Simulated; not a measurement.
## CsCl (rocksalt) under strain

CsCl built on the rocksalt prototype, relaxed with r2SCAN in a PAW code. It is cubic, Fm-3m (No. 225); conventional cell a = 7.005 Å, 42.96 Å³ an atom. Around Cs lie 6 Cl at 3.50 Å; around Cl lie 6 Cs at 3.50 Å.

The axes x, y and z are those of this cell:
```xyz
2
Lattice="0.0000 3.5023 3.5023 3.5023 0.0000 3.5023 3.5023 3.5023 0.0000" Properties=species:S:1:pos:R:3 pbc="T T T"
Cs    0.0000    0.0000    0.0000
Cl    3.5023    3.5023    3.5023
```

Unstrained: With PBE the valence top lies at X and the conduction bottom at Γ, 4.925 eV higher; the smallest vertical gap, at Γ, is 4.946 eV. r2SCAN gives an indirect gap of 5.486 eV, from X to Γ; the least direct gap is 5.510 eV at Γ. HSE06 gives an indirect gap of 6.170 eV, from X to Γ; the least direct gap is 6.198 eV at Γ. Meshes: PBE 6×6×6, r2SCAN 6×6×6, HSE06 4×4×4. Strains are changes of length per length, and xy shears are angles. After each strain the atoms were relaxed again with r2SCAN within the symmetry that the strain leaves, so tilts or polar shifts that break it weren't tested; points keep the names that they have in the unstrained zone. Values at 0 K without nuclear motion; spin polarisation is off, and the phase may be a hypothetical one.

Changes of the least gap in eV (an overlap counts as a negative gap):

| strain | volume change (%) | space group | PBE | r2SCAN | HSE06 | energy rise, r2SCAN (meV/atom) |
| --- | --- | --- | --- | --- | --- | --- |
| uniaxial +1.12 % along z | +1.1 | I4/mmm | -0.041 | -0.042 | -0.044 | 0.5 |
| epitaxial -1.34 % in the xy plane, free normal strain +0.38 % | -2.3 | I4/mmm | +0.043 | +0.039 | +0.036 | 2.0 |
| xy shear, engineering strain (angle) +3.29 % | 0.0 | Immm | -0.013 | -0.012 | -0.012 | 0.5 |

Uniaxial +1.12 % along z, other directions held. HSE06: the gap goes from 6.170 to 6.126 eV (-0.044 eV). Stress change with r2SCAN, compression positive: xx -0.05, yy -0.05, zz -0.35 GPa.

Epitaxial -1.34 % in the xy plane, free normal strain +0.38 %. HSE06: the gap goes from 6.170 to 6.206 eV (+0.036 eV). Stress change with r2SCAN, compression positive: xx +0.55, yy +0.55, zz 0.00 GPa.

Xy shear, engineering strain (angle) +3.29 %. HSE06: the gap goes from 6.170 to 6.158 eV (-0.012 eV). Stress change with r2SCAN, compression positive: xx 0.00, yy 0.00, zz -0.01, xy -0.10 GPa.

Spin-orbit coupling is left out.

The meshes of the hybrids are coarse, so their gaps aren't converged to the digits shown.

Wall time of the runs with 2 atoms in the input: PBE single point (4 runs), 0.52 to 1.2 s each; r2SCAN single point (4 runs), 1.3 to 2.5 s each; HSE06 single point (4 runs), 16 to 23 s each. They ran on 2 to 4 threads (processor not recorded). Launch command of the longest: `dft run input.yaml --threads 4 --pin off --max-ram 3686MiB --backend cpu --events-out ev --progress --plain --runs-dir out`. This isn't a like-for-like benchmark. The program was a development build.
